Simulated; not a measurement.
This run works on a generated trial structure, not on a known crystal.

Input and command of a plane-wave DFT calculation:

```yaml
crystal:
  lattice:
    - [3.959154735, 0.0, 0.0]
    - [0.0, 3.959154735, 0.0]
    - [0.0, 0.0, 8.8041409439]
  atoms:
    - { symbol: Nd, position: [0.5, 0.0, 0.8645925535] }
    - { symbol: Nd, position: [0.0, 0.5, 0.1354074465] }
    - { symbol: Br, position: [0.5, 0.0, 0.3216104538] }
    - { symbol: Br, position: [0.0, 0.5, 0.6783895462] }
    - { symbol: O, position: [0.0, 0.0, 0.0] }
    - { symbol: O, position: [0.5, 0.5, 0.0] }
basis:
  ecutwfc: 660
kpoints:
  mp_grid: { grid: [6, 6, 4] }
hamiltonian:
  xc: pbe
  pseudopotentials:
    kind: paw
    paw: { Nd: "pseudopotentials/pbe/nc/lanthanide_3plus/Nd.nc.paw" }
scf:
  occupations: { method: gaussian, width: 0.02 }
output:
  forces: true
  stress: true
  eigenvalues: true
relax:
  adjacent_minimum: "off"
  f_tol: 0.01
  max_steps: 30
  cell: { stress_tol: 0.1, fix: [volume] }
```

```bash
dft run input.yaml --threads 1 --pin off --max-ram 2816MiB --backend cpu --events-out ev --progress --plain --runs-dir out
```

Processor: Arm Neoverse V2, 1 thread, on a host shared with other jobs.

How long does it run, and how much memory does it take?

About 73 s, peak memory 0.52 GiB. It solves 30 bands at 30 k points (after reduction by symmetry) with about 5273 plane waves, in 29 SCF iterations over 5 ionic steps.

With its 4f electrons in the core of a norm-conserving potential, the lanthanide is trivalent by construction, without f bands, f moments or other valences.
